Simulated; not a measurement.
Input and command of a calculation (plane waves; scalar-relativistic PAW potentials unless the input names others):

```yaml
crystal:
  lattice:
    - [0.0, 6.0772724496, 5.8935307103]
    - [4.7736932606, 0.0, 5.8935307103]
    - [4.7736932606, 6.0772724496, 0.0]
  atoms:
    - { symbol: Cs, position: [0.5, 0.0, 0.0] }
    - { symbol: Cs, position: [0.0, 0.5, 0.5] }
    - { symbol: Ge, position: [0.9080117668, 0.0919882332, 0.9080117668] }
    - { symbol: Ge, position: [0.0919882332, 0.9080117668, 0.0919882332] }
basis:
  ecutwfc: 420
kpoints:
  mp_grid: { grid: [3, 3, 3], shift: [0.5, 0.5, 0.5] }
hamiltonian:
  xc: pbe
scf:
  occupations: { method: gaussian, width: 0.02 }
  mixing: { algorithm: broyden, beta: 0.5, ndim: 2 }
output:
  forces: true
  eigenvalues: true
  stress: true
```

```bash
dft run input.yaml --threads 1 --pin off --max-ram 2560MiB --backend cpu --events-out ev --progress --plain --runs-dir out
```

Abridged log:
```
Warning: crystal.symmetry: narrowed to the stabiliser of the k-point mesh — unitary ops 8 → 2; excluded 6 operations that carry a point of the 3×3×3 mesh (shift [0.5, 0.5, 0.5]) off the mesh (the run samples exactly the mesh kpoints.mp_grid names, as under crystal.symmetry.detect: false, and its converged state has the mesh's symmetry, not the crystal's; ε∞, the Born charges and the force constants of a linear response (`dielectric:` by the response, `phonons.method: dfpt`) are averaged over those of the crystal's operations that the state keeps within a tolerance, where `mesh_tensors`, `unave ...
Basis set: ecut = 420 eV, 6693 PW (Γ), exchange–correlation on 120×108×108 points (8 copies of the dense FFT grid, shifted against one another)
Bands: 28, of which v1, the nominal top of the filled ones, is band 23 counted from 1 (22 counted from 0)
Symmetry: 2 space group operations
k-points: 14 of 27
SCF iter   1: F=—  HF=-19930.657704 eV  |F-HF|=—  |Δ(HF+E_count)|=         —  Δρ=2.85e-3  dr2=1.31e-1  ethr=1.77e-3  ⟨swp⟩=7.9  Hψ=1934  notcnv=0
SCF iter   2: F=—  HF=-19930.632902 eV  |F-HF|=—  |Δ(HF+E_count)|=   2.48e-2  Δρ=1.35e-3  dr2=2.01e-2  ethr=2.85e-4  ⟨swp⟩=3.0  Hψ=670  notcnv=0  defer=14  κ⁻¹=1.0e0(r=1)
SCF iter   3: F=—  HF=-19930.634015 eV  |F-HF|=—  |Δ(HF+E_count)|=   1.11e-3  Δρ=6.48e-4  dr2=4.27e-3  ethr=4.37e-5  ⟨swp⟩=4.0  Hψ=796  notcnv=0  κ⁻¹=5.2e-2(r=2)
automatic band count: iteration 3 solves 27 bands in place of 28: the levels show a gap, and the empty bands left out lie too high to hold charge; the band table lists the bands solved (type scf.n_extra_bands for more)
SCF iter   4: F=—  HF=-19930.636297 eV  |F-HF|=—  |Δ(HF+E_count)|=   2.28e-3  Δρ=2.50e-4  dr2=4.09e-4  ethr=9.29e-6  ⟨swp⟩=2.7  Hψ=518  notcnv=0  κ⁻¹=3.8e-2(r=2)
SCF iter   5: F=—  HF=-19930.636738 eV  |F-HF|=—  |Δ(HF+E_count)|=   4.40e-4  Δρ=1.19e-4  dr2=7.93e-5  ethr=8.89e-7  ⟨swp⟩=3.0  Hψ=719  notcnv=0  κ⁻¹=5.7e-2(r=2)
SCF iter   6: F=—  HF=-19930.636853 eV  |F-HF|=—  |Δ(HF+E_count)|=   1.16e-4  Δρ=5.38e-5  dr2=1.31e-5  ethr=1.72e-7  ⟨swp⟩=3.0  Hψ=741  notcnv=0  κ⁻¹=1.3e-1(r=2)
SCF iter   7: F=—  HF=-19930.636880 eV  |F-HF|=—  |Δ(HF+E_count)|=   2.72e-5  Δρ=2.33e-5  dr2=2.50e-6  ethr=2.85e-8  ⟨swp⟩=2.0  Hψ=448  notcnv=0  κ⁻¹=5.3e-2(r=2)
SCF iter   8: F=—  HF=-19930.636885 eV  |F-HF|=—  |Δ(HF+E_count)|=   4.11e-6  Δρ=8.29e-6  dr2=3.68e-7  ethr=5.44e-9  ⟨swp⟩=2.0  Hψ=448  notcnv=0  κ⁻¹=1.1e-1(r=2)
SCF iter   9: F=-19930.636885 eV  HF=-19930.636885 eV  |F-HF|=1.23e-7  |Δ(HF+E_count)|=   8.23e-7  Δρ=2.43e-6  dr2=3.09e-8  ethr=2.17e-10  ⟨swp⟩=8.1  Hψ=1773  notcnv=0
SCF 1 converged in 9 iterations: F = -19930.636885 eV  dr2 = 3.09e-8
SCF converged after 9 iterations
Stability not checked: this state was not tested for a lower state beside it, because the mixer in use, unlike msr1, does not test its closes by its own steps (another_mixer; see scf.mixing.algorithm and scf.lower_state_search)
Free energy (F): -19930.636885 eV
Harris-Foulkes:  -19930.636885 eV  (|F-HF|=1.23e-7)
Internal energy: -19930.636885 eV  (E = F + TS)
E sigma→0 (E₀):  -19930.636885 eV
Fermi energy:    1.657440 eV
--- Forces (eV/Å), atoms counted from 1 ---
  atom   1  Cs     0.00000000     0.00000000     0.00000000
  atom   2  Cs     0.00000000     0.00000000     0.00000000
  atom   3  Ge    -0.00038322    -0.00506377     0.00222358
  atom   4  Ge     0.00038322     0.00506377    -0.00222358
--- Stress (GPa, compression-positive) ---
        0.000289       0.000166      -0.001080
        0.000166       0.004975      -0.009727
       -0.001080      -0.009727      -0.005437
  P = ⅓ Tr σ = -0.0001 GPa (-0.001 kbar)
```

Apart from outputs, empty bands and the relaxation, which only the reference makes, the input differs from a reference run on usual settings in kpoints.mp_grid.shift: not typed → [0.5, 0.5, 0.5]; scf.mixing.algorithm: not typed → "broyden"; scf.mixing.beta: not typed → 0.5; scf.mixing.ndim: not typed → 2; kpoints.mp_grid.grid: [4, 4, 4] → [3, 3, 3]. The reference, at the same geometry, ended its own course with pressure 0.00 GPa, largest force 0.002 eV/Å, gap on the mesh 0.96 eV. This run converged in 9 SCF iterations with an energy at zero smearing 0.10 meV/atom below the reference's, pressure 0.00 GPa, largest force 0.006 eV/Å, gap on the mesh 1.20 eV. Its k mesh is looser than usual, yet energy, pressure and forces hardly moved.

Time: 8.8 s on 1 thread of Arm Neoverse V2 (shared host), peak memory 0.52 GiB.